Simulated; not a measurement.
Fluorite SrBr2, relaxed with r2SCAN, was run under altered settings. All numbers are computed, without spin polarisation but where a row says otherwise.

```
CELL_PARAMETERS angstrom
0.00000 3.70257 3.70257
3.70257 0.00000 3.70257
3.70257 3.70257 0.00000
ATOMIC_POSITIONS crystal
Sr 0.00000 0.00000 0.00000
Br 0.25000 0.25000 0.25000
Br 0.75000 0.75000 0.75000
```

The base run's other keys:
```yaml
kpoints:
  mp_grid: { grid: [4, 4, 4] }
hamiltonian:
  xc: hse06
scf:
  occupations: { method: fixed }
  n_extra_bands: 4
```

It takes 11 iterations with 1989 plane waves at 420 eV and 8 k points, and leaves a mean stress of +0.12 GPa. The gap over this mesh is 5.319 eV.

Outcomes, with energy and stress as changes against the base:

| setting | outcome | ΔF (meV/atom) | Δ mean stress (GPa) | gap on the mesh (eV) | iterations |
| --- | --- | --- | --- | --- | --- |
| PBE hybrid, exx coeff 0.1, omega 0.5 1/Å | converged | – | +0.3 | 4.428 | 9 |
| PBE hybrid, exx coeff 0.05, unscreened | converged | – | +0.3 | 4.550 | 9 |
| PBE hybrid, exx coeff 0.35, omega 0.3 1/Å | converged | – | -0.1 | 5.481 | 12 |
| PBE hybrid, exx coeff 0.3, omega 0.3 1/Å | converged | – | -0.1 | 5.292 | 13 |
| basis.ecutwfc: 900 | converged | -2.2 | 0.0 | 5.319 | 12 |
| hamiltonian.dispersion: d3bj | converged | -322 | -1.6 | 5.319 | 11 |

A dash marks a value that wasn't obtained or can't be compared. Stress is positive in compression.

- PBE hybrid, exx coeff 0.1, omega 0.5 1/Å. That is 10 % exact exchange, screened with ω = 0.5 1/Å, against HSE06's 25 % screened at 0.208 1/Å. The mean stress moves by +0.3 GPa and the gap on the mesh by -0.891 eV (to 4.428). Totals of different functionals aren't comparable.
- PBE hybrid, exx coeff 0.05, unscreened. That is 5 % exact exchange, at all ranges, against HSE06's 25 % screened at 0.208 1/Å. The mean stress moves by +0.3 GPa and the gap on the mesh by -0.768 eV (to 4.550). Totals of different functionals aren't comparable.
- PBE hybrid, exx coeff 0.35, omega 0.3 1/Å. That is 35 % exact exchange, screened with ω = 0.3 1/Å, against HSE06's 25 % screened at 0.208 1/Å. The mean stress moves by -0.1 GPa and the gap on the mesh by +0.162 eV (to 5.481). Totals of different functionals aren't comparable.
- hamiltonian.dispersion: d3bj. The free energy moves by -322 meV an atom, the mean stress by -1.6 GPa and the gap on the mesh by 0.000 eV (to 5.319). A pairwise correction adds to energy, forces and stress and leaves the bands alone.

The runs are scalar-relativistic, without spin-orbit coupling.

The stress of a hybrid is loosely converged in these runs.

The meshes of the hybrids are coarse, so their gaps aren't converged to the digits shown.

Run times: 7 timed runs behind this (inputs of 3 atoms) took 5.6 to 26 s of wall time each (median 5.9 s), on 4 threads (processor not recorded). Among them: HSE06 single point, 5.9 s. Launch command: `dft run input.yaml --threads 4 --pin off --max-ram 3686MiB --backend cpu --events-out ev --progress --plain --runs-dir out`. The program was a development build.
